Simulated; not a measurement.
Level of theory: DFT PBE, scalar-relativistic, plane waves, PAW, and for the lanthanide a 4f-in-core norm-conserving potential. Settings: cutoff 690 eV, Γ-centred meshes spaced at most about 0.3 Å⁻¹, and about 0.25 Å⁻¹ or finer for metals (2π included), Gaussian smearing. Spin is collinear.

Temperature and zero-point effects are left out.

**Question.** Which of these relaxed structures of TmCoAu3 is the lowest in energy?
A.
(parallel moments up to 2.3 μB)
```
Tm Co Au
1.0
     5.30517    0.00000    0.00000
     0.00000    5.30517    0.00000
     0.00000    0.00000    5.30517
Tm Co Au
1 1 3
Direct
  0.50000 0.50000 0.50000
  0.00000 0.00000 0.00000
  0.50000 0.00000 0.50000
  0.00000 0.50000 0.50000
  0.50000 0.50000 0.00000
```

B.
(parallel moments up to 2.1 μB)
```
Tm Co Au
1.0
     5.23215    0.00000    0.00000
     0.00000    5.23215    0.00000
     0.00000    0.00000    5.21677
Tm Co Au
1 1 3
Direct
  0.50000 0.50000 0.00000
  0.00000 0.00000 0.50000
  0.50000 0.00000 0.50000
  0.00000 0.50000 0.50000
  0.50000 0.50000 0.50000
```

C.
(parallel moments up to 1.6 μB)
```
Tm Co Au
1.0
     4.76843    0.00000    0.00000
     0.00000    4.76843    0.00000
     0.00000    0.00000    4.76843
Tm Co Au
1 1 3
Direct
  0.50000 0.50000 0.50000
  0.00000 0.00000 0.00000
  0.00000 0.50000 0.00000
  0.00000 0.00000 0.50000
  0.50000 0.00000 0.00000
```

**Answer.** C. The next of these, B, lies 0.45 eV/atom higher. Forms: C antiperovskite type, Pm-3m; B P4/mmm; A antiperovskite type, Pm-3m. Counting all near atoms (those within 1.25 times the shortest distance at each site; a plus sign parts nearer from farther groups; a slash parts the counts of unlike sites): C has Tm 12+8, Co 6, Au 2; B has Tm 2, Co 4, Au 4/6; A has Tm 6, Co 12+8, Au 2. All come from invented guesses. Even the lowest of the cells shown lies +0.10 eV/atom against the elements.

Spin–orbit coupling, which can matter for Au, is left out. Another magnetic order may lie lower. Cells relaxed within their symmetry can be saddle points. Some candidate types were left out of the draw beforehand, so a known form may be missing.

The lanthanide is trivalent by construction, without f bands, f moments or other valences. The reference runs of the other elements, and any phases without the lanthanide, used 420 eV, which shifts energies against them by under 10 meV/atom. The lanthanide's reference is the lowest of its hcp, dhcp and fcc cells.
